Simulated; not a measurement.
How much do the gradients of CrH12Cl3O6 depend on the method?

Cell: an entry of the Crystallography Open Database (COD), its atoms then relaxed with PBE in this cell.

```cif
data_structure
_symmetry_space_group_name_H-M 'P 1'
_symmetry_Int_Tables_number 1
_cell_length_a 7.9642
_cell_length_b 7.9642
_cell_length_c 7.9642
_cell_angle_alpha 98.062
_cell_angle_beta 98.062
_cell_angle_gamma 98.062
_cell_volume 488.59
loop_
_atom_site_label
_atom_site_type_symbol
_atom_site_fract_x
_atom_site_fract_y
_atom_site_fract_z
_atom_site_occupancy
Cr1 Cr 0.00000 0.00000 0.00000 1
Cr2 Cr 0.50000 0.50000 0.50000 1
H3 H 0.29727 0.09236 0.88746 1
H4 H 0.88746 0.29727 0.09236 1
H5 H 0.09236 0.88746 0.29727 1
H6 H 0.61254 0.40764 0.20273 1
H7 H 0.40764 0.20273 0.61254 1
H8 H 0.20273 0.61254 0.40764 1
H9 H 0.70273 0.90764 0.11254 1
H10 H 0.11254 0.70273 0.90764 1
H11 H 0.90764 0.11254 0.70273 1
H12 H 0.38746 0.59236 0.79727 1
H13 H 0.59236 0.79727 0.38746 1
H14 H 0.79727 0.38746 0.59236 1
H15 H 0.22105 0.26468 0.95816 1
H16 H 0.95816 0.22105 0.26468 1
H17 H 0.26468 0.95816 0.22105 1
H18 H 0.54184 0.23532 0.27895 1
H19 H 0.23532 0.27895 0.54184 1
H20 H 0.27895 0.54184 0.23532 1
H21 H 0.77895 0.73532 0.04184 1
H22 H 0.04184 0.77895 0.73532 1
H23 H 0.73532 0.04184 0.77895 1
H24 H 0.45816 0.76468 0.72105 1
H25 H 0.76468 0.72105 0.45816 1
H26 H 0.72105 0.45816 0.76468 1
Cl27 Cl 0.52320 0.97680 0.25000 1
Cl28 Cl 0.25000 0.52320 0.97680 1
Cl29 Cl 0.97680 0.25000 0.52320 1
Cl30 Cl 0.47680 0.02320 0.75000 1
Cl31 Cl 0.75000 0.47680 0.02320 1
Cl32 Cl 0.02320 0.75000 0.47680 1
O33 O 0.20971 0.13721 0.95260 1
O34 O 0.95260 0.20971 0.13721 1
O35 O 0.13721 0.95260 0.20971 1
O36 O 0.54740 0.36279 0.29029 1
O37 O 0.36279 0.29029 0.54740 1
O38 O 0.29029 0.54740 0.36279 1
O39 O 0.79029 0.86279 0.04740 1
O40 O 0.04740 0.79029 0.86279 1
O41 O 0.86279 0.04740 0.79029 1
O42 O 0.45260 0.63721 0.70971 1
O43 O 0.63721 0.70971 0.45260 1
O44 O 0.70971 0.45260 0.63721 1
```

Atom numbers follow the list; atoms alike are taken as one site, whose name carries the number of the first.

First run. All values are calculated (DFT, PBE, plane waves and PAW, scalar-relativistic, collinear spin, 420 eV cutoff, Γ-centred 3×3×3 k-points, Fermi–Dirac smearing 0.02 eV), not measured. Start moments as typed (μB): 3 -3 0 0 0 0 0 0 0 0 0 0 0 0 0 0 0 0 0 0 0 0 0 0 0 0 0 0 0 0 0 0 0 0 0 0 0 0 0 0 0 0 0 0 by atom.

| site | atom | V_zz (10²¹ V/m²) | η | m (μB) |
| --- | --- | --- | --- | --- |
| Cr | 1 | -0.74 | 0.00 | 2.38 |
| H3 | 3 | 2.96 | 0.16 | 0.00 |
| H15 | 15 | 2.98 | 0.16 | 0.00 |
| Cl | 27 | -5.20 | 0.61 | 0.00 |
| O | 33 | -14.74 | 0.43 | 0.00 |

Second run. The same atoms and settings, except that the functional is r2SCAN and the cutoff is 500 eV.

Task: Given the first result, estimate the second.

Result: 

| site | atom | V_zz | η | change of V_zz | m (μB) |
| --- | --- | --- | --- | --- | --- |
| Cr | 1 | -0.74 | 0.00 | 0.00 | 2.43 |
| H3 | 3 | 2.87 | 0.17 | -0.09 | 0.00 |
| H15 | 15 | 2.88 | 0.17 | -0.10 | 0.00 |
| Cl | 27 | -4.71 | 0.58 | +0.49 | 0.00 |
| O | 33 | -14.96 | 0.46 | -0.22 | 0.00 |

The largest change of V_zz is on Cl, from -5.20 to -4.71. In per cent, |V_zz| changes by 0 on Cr, -3 on H, -9 on Cl, +1 on O (all sites that start above 0.5).

The lattice is static: at room temperature water may turn and average the couplings of its hydrogen. The magnetic order is the one that the run reached from its start moments, not necessarily the measured one.
For the second run: The largest force is 0.4 eV/Å, so the atoms aren't at the calculated equilibrium and relaxing them would move these values. The program didn't check the stability of this electronic state in full, so a lower one may lie near.

Cost: of two timed runs behind this (inputs of 44 atoms), the shorter took 44 s of wall time and the longer 90 s, on 4 threads of Arm Neoverse V1. Launch command: `dft run input.yaml --threads 4 --pin off --max-ram 8192MiB --backend cpu --events-out ev --progress --plain --runs-dir out`. The hosts were shared, and the program was a development build.
